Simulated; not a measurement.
CuNi: stable or not

The cell was found from a structure generator's guess, not taken from experiment.

Method: DFT PBE, scalar-relativistic, plane waves, PAW. Plane waves to 420 eV, a 22×22×16 mesh through Γ for the 2-atom cell and 0.10 eV Gaussian smearing; collinear spin.

```
Cu Ni
1.0
     2.50677    0.00000    0.00000
     0.00000    2.50677    0.00000
     0.00000    0.00000    3.60950
Cu Ni
1 1
Direct
  0.50000 0.50000 0.50000
  0.00000 0.00000 0.00000
```

Energies over the elements count from the elements' standard structures at the same level, with no fitted energy shifts.

Question: These tests were run: energy against the elements; phonons at Γ. What do they show?

Answer:

```tsv
test	result
energy against the elements	+0.05 eV/atom
phonons at Γ	lowest optical mode 189 cm⁻¹
```

It fails one test: energy against the elements. It may still be a metastable minimum.

The run for the phonons used a 22×22×16 k mesh and Fermi–Dirac smearing of 0.15 eV.

Time and hardware: 4 of the runs behind this took 15 s to 22 min of wall time each, on one thread of AMD EPYC (Zen 3). The hosts were shared, and the program was a development build.
